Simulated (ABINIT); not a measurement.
# CaF2 (P-3m1) in ABINIT: reference runs

How does CaF2 come out in PBE? The cell is run as given and disturbed.

Program: ABINIT 10.8.3 (patched build). These are calculated values, not measurements. Logs are shortened: lines on timing, memory, paths and dates and some standing lists are left out, and cuts for length are marked. The log counts tension as positive stress, the text compression.

**1. Starting point**

It takes space group P-3m1 (No. 164, trigonal). Conventional cell: a = 3.586 Å, b = 3.586 Å, c = 4.306 Å, α = 90.00°, β = 90.00°, γ = 120.00°. Ca (site symmetry -3m) has 6 F at 2.28 Å as nearest neighbours. Around F (site symmetry 3m) lie 3 Ca at 2.28 Å.

The cell was built by a generator and needn't be a form met in nature.

**2. Single point, PBE**

File run.abi:

```
# Pseudopotentials
pp_dirpath "./"
pseudos "Ca.GGA_PBE-JTH.xml, F.GGA_PBE-JTH.xml"

# Structure
structure "poscar:POSCAR"
natom 3

# Plane-wave basis
ecut 23.0
pawecutdg 45.0
pawxcdev 0

# k points
kptopt 1
ngkpt 9 9 6
nshiftk 1
shiftk 0.0 0.0 0.0

# Exchange and correlation
ixc 11

# Bands and occupations
nband 16
occopt 3
tsmear 0.00183747

# SCF cycle
nstep 100
tolvrs 1.0e-9

# Output
iomode 3
prtwf 0
prtden 0
prteig 0
prtebands 0
enunit 2
```

File POSCAR:

```
CaF2
1.0
    3.5855300000      0.0000000000      0.0000000000
   -1.7927700000      3.1051600000      0.0000000000
    0.0000000000      0.0000000000      4.3060900000
Ca F
1 2
Direct
    0.0000000000      0.0000000000      0.0000000000  Ca
    0.3333300000      0.6666700000      0.7766100000  F
    0.6666700000      0.3333300000      0.2233900000  F
```

Potentials or basis: JTH PAW PBE v2.0.

Run with:

```sh
$ abinit run.abi > log 2>&1
```

run.abo:

```text
.Version 10.8.3 of ABINIT
 Symmetries : space group C2/m (# 12); Bravais mC (1-face-center monocl.)
================================================================================
 Values of the parameters that define the memory need of the present run
     intxc =       0    ionmov =       0      iscf =      17    lmnmax =      18
     lnmax =       6     mgfft =      36  mpssoang =       3    mqgrid =    3001
     natom =       3  nloc_mem =       2    nspden =       1   nspinor =       1
    nsppol =       1      nsym =       4    n1xccc =       1    ntypat =       2
    occopt =       3   xclevel =       2
       mpw =        1734          nfft =       32400          nkpt =         140
 PAW method is used; the additional fine FFT grid is defined by:
   mgfftf=        50    nfftf =    101250
================================================================================
================================================================================

--------------------------------------------------------------------------------
------------- Echo of variables that govern the present computation ------------
--------------------------------------------------------------------------------
 -outvars: echo values of preprocessed input variables --------
            acell      6.7756720244E+00  6.7756720244E+00  8.1373307735E+00 Bohr
              amu      4.00780000E+01  1.89984032E+01
             ecut      2.30000000E+01 Hartree
           enunit           2
                       outvar_i_n : Printing only first  50 k-points.
              ixc          11
                       outvar_i_n : Printing only first  50 k-points.
         kptrlatt        9    0    0      0    9    0      0    0    6
          kptrlen      4.88239846E+01
            natom           3
            nband          16
            ngfft          30      30      36
          ngfftdg          45      45      50
             nkpt         140
            nstep         100
             nsym           4
           ntypat           2
                       prtocc : prtvol=0, do not print more k-points.
           occopt           3
        pawecutdg      4.50000000E+01 Hartree
         pawxcdev           0
           prtden           0
        prtebands           0
           prteig           0
            prtwf           0
            rprim      1.0000000000E+00 -1.9667366525E-07  0.0000000000E+00
                      -5.0000088352E-01  8.6602489368E-01  0.0000000000E+00
                       0.0000000000E+00  0.0000000000E+00  1.0000000000E+00
          spgroup          12
           tolvrs      1.00000000E-09
           tsmear      1.83747000E-03 Hartree
            typat      1  2  2
           useylm           1
                       outvars : Printing only first  50 k-points.
           xangst      0.0000000000E+00  0.0000000000E+00  0.0000000000E+00
                      -2.0039590889E-05  2.0701163120E+00  3.3441525549E+00
                       1.7927824824E+00  1.0350422776E+00  9.6193744510E-01
            xcart      0.0000000000E+00  0.0000000000E+00  0.0000000000E+00
[... 159 lines left out ...]
 length scales=  6.775672024355  6.775672024355  8.137330773510 bohr
              =  3.585531221409  3.585531221409  4.306090000000 angstroms
 Fermi (or HOMO) energy (hartree) =   0.01840   Average Vxc (hartree)=  -0.31748
 Eigenvalues (hartree) for nkpt= 140  k points:
 kpt#   1, nband= 16, wtk=  0.00206, kpt=  0.0000  0.0000  0.0000 (reduced coord)
  -1.35648   -0.74767   -0.74741   -0.65372   -0.65372   -0.64267   -0.09089   -0.08731
  -0.08731   -0.04153   -0.04153   -0.02845    0.21350    0.31317    0.31318    0.32228
      occupation numbers for kpt#   1
   2.00000    2.00000    2.00000    2.00000    2.00000    2.00000    2.00000    2.00000
   2.00000    2.00000    2.00000    2.00000    0.00000    0.00000    0.00000    0.00000
 prteigrs : prtvol=0 or 1, do not print more k-points.

 Fermi (or HOMO) energy (eV) =   0.50061   Average Vxc (eV)=  -8.63896
 Eigenvalues (   eV  ) for nkpt= 140  k points:
 kpt#   1, nband= 16, wtk=  0.00206, kpt=  0.0000  0.0000  0.0000 (reduced coord)
 -36.91168  -20.34518  -20.33812  -17.78864  -17.78863  -17.48782   -2.47317   -2.37575
  -2.37575   -1.13013   -1.13010   -0.77404    5.80953    8.52191    8.52197    8.76963
 prteigrs : prtvol=0 or 1, do not print more k-points.

--- !EnergyTerms
iteration_state     : {dtset: 1, }
comment             : Components of total free energy in Hartree
kinetic             :  2.96628066192152E+01
hartree             :  2.71657994164490E+01
xc                  : -1.14417285352187E+01
Ewald energy        : -5.44459513392160E+01
psp_core            :  2.05148592874513E+00
local_psp           : -8.32699263435944E+01
PAW spherical_terms :  4.20203051172477E+00
internal            : -8.60754837418951E+01
'-kT*entropy'       : -2.07026614101883E-14
total_energy        : -8.60754837418951E+01
total_energy_eV     : -2.34223323441037E+03
...

--- !EnergyTermsDC
iteration_state     : {dtset: 1, }
comment             : '"Double-counting" decomposition of free energy'
band_energy         : -1.03798246035825E+01
Ewald energy        : -5.44459513392160E+01
psp_core            :  2.05148592874513E+00
xc_dc               : -2.37585833071850E+01
PAW spherical_terms :  4.57389575096792E-01
internal            : -8.60754837461416E+01
'-kT*entropy'       : -2.07026614101883E-14
total_energy_dc     : -8.60754837461416E+01
total_energy_dc_eV  : -2.34223323452592E+03
...

--- !EnergyTermsWithPAWCore
iteration_state     : {dtset: 1, }
comment             : 'Components of total free energy, including PAW core contributions'
Total energy        : -8.80431083890098E+02
Total energy DC     : -8.80431083894344E+02
Total energy (eV)   : -2.39577502867012E+04
Total energy DC (eV): -2.39577502868167E+04
...

 Cartesian components of stress tensor (hartree/bohr^3)
  sigma(1 1)= -4.12600895E-05  sigma(3 2)= -1.05813319E-08
  sigma(2 2)= -4.12544212E-05  sigma(3 1)=  1.83274218E-08
  sigma(3 3)= -4.67177262E-05  sigma(2 1)=  4.90889356E-09

-Cartesian components of stress tensor (GPa)         [Pressure=  1.2674E+00 GPa]
- sigma(1 1)= -1.21391374E+00  sigma(3 2)= -3.11313532E-04
- sigma(2 2)= -1.21374698E+00  sigma(3 1)=  5.39211367E-04
- sigma(3 3)= -1.37448296E+00  sigma(2 1)=  1.44424635E-04

== END DATASET(S) ==============================================================
================================================================================

 -outvars: echo values of variables after computation  --------
            acell      6.7756720244E+00  6.7756720244E+00  8.1373307735E+00 Bohr
           etotal     -8.6075483746E+01
            fcart     -0.0000000000E+00 -0.0000000000E+00 -0.0000000000E+00
                       2.0604731342E-06 -1.1896135875E-06  1.7668190302E-04
                      -2.0604731342E-06  1.1896135875E-06 -1.7668190302E-04
            rprim      1.0000000000E+00 -1.9667366525E-07  0.0000000000E+00
                      -5.0000088352E-01  8.6602489368E-01  0.0000000000E+00
                       0.0000000000E+00  0.0000000000E+00  1.0000000000E+00
           strten     -4.1260089535E-05 -4.1254421222E-05 -4.6717726223E-05
                      -1.0581331869E-08  1.8327421837E-08  4.9088935604E-09
           xangst      0.0000000000E+00  0.0000000000E+00  0.0000000000E+00
                      -2.0039590889E-05  2.0701163120E+00  3.3441525549E+00
                       1.7927824824E+00  1.0350422776E+00  9.6193744510E-01
             xred      0.0000000000E+00  0.0000000000E+00  0.0000000000E+00
                       3.3333000000E-01  6.6667000000E-01  7.7661000000E-01
                       6.6667000000E-01  3.3333000000E-01  2.2339000000E-01
 Calculation completed.
```

Run time: 2 min. Hardware: 1 thread of Arm Neoverse V1, shared host; peak memory 0.22 GiB.

Results:

- Free energy: -2342.2332 eV
- Pressure: 1.3 GPa
- Largest force: 0.009 eV/Å
- Band gap on the k mesh: 6.58 eV, direct
- Valence electrons inside the program's atomic spheres: Ca 7.42; F 5.68

Forces in eV/Å, atoms in the order of the input:
```
Ca   0.000  0.000  0.000
F    0.000  0.000  0.009
F    0.000  0.000 -0.009
```

Caveat: an odd mesh through Γ misses points on the zone boundary, where band edges often lie. PBE gaps usually lie below the measured ones, often by a third to a half.

**3. Single point, PBE (atoms moved at random, drawn with an rms of 0.05 Å)**

File run.abi:

```
pp_dirpath "./"
pseudos "Ca.GGA_PBE-JTH.xml, F.GGA_PBE-JTH.xml"

acell 6.7756697116 6.7756743279 8.137330768
rprim
     1.0000000000     0.0000000000     0.0000000000
    -0.5000010538     0.8660247953     0.0000000000
     0.0000000000     0.0000000000     1.0000000000
ntypat 2
znucl 20 9
natom 3
typat 1 2 2
xcart
    -0.0352605327    -0.0326020634     0.0075188936
     0.0357795633     3.8107974463     6.2802372774
     3.3737449652     2.0327938089     1.8214357071
chkprim 0
chksymtnons 0
tolsym 1.0e-6

ecut 23.0
pawecutdg 45.0
pawxcdev 0

kptopt 1
ngkpt 9 9 6
nshiftk 1
shiftk 0.0 0.0 0.0

ixc 11

nband 16
occopt 3
tsmear 0.05 eV

nstep 100
tolvrs 1.0e-9

iomode 3
prtwf 0
prtden 0
prteig 0
prtebands 0
enunit 2
```

Potentials or basis: JTH PAW PBE v2.0.

Run with:

```sh
$ abinit run.abi > log 2>&1
```

It took 4.2 min on 1 thread of Arm Neoverse V1, shared host; peak memory 0.31 GiB.

It converged, with:

- Free energy: -2342.2160 eV
- Pressure: 1.0 GPa
- Largest force: 0.315 eV/Å
- Band gap on the k mesh: 6.57 eV, direct
- Valence electrons inside the program's atomic spheres: Ca 7.42; F 5.67, 5.68

Forces in eV/Å, atoms in the order of the input:
```
Ca   0.117  0.094 -0.066
F   -0.127  0.219  0.098
F    0.010 -0.313 -0.032
```

Stress tensor (GPa, compression positive):
```
 0.46  0.12  0.41
 0.12  1.53 -1.61
 0.41 -1.61  1.11
```

Levels at points of the mesh, in eV from the valence-band top:
```
           k point  band 8  band 9  band 10  band 11  band 12  band 13  band 14  band 15  band 16
(0.00, 0.00, 0.00)   -1.60   -1.59    -0.40    -0.34     0.00     6.57     9.18     9.31     9.47
(0.00, 0.00, 0.50)   -1.47   -1.17    -0.88    -0.50    -0.49     8.99     9.08     9.11     9.82
```

Caveat: an odd mesh through Γ misses points on the zone boundary, where band edges often lie.
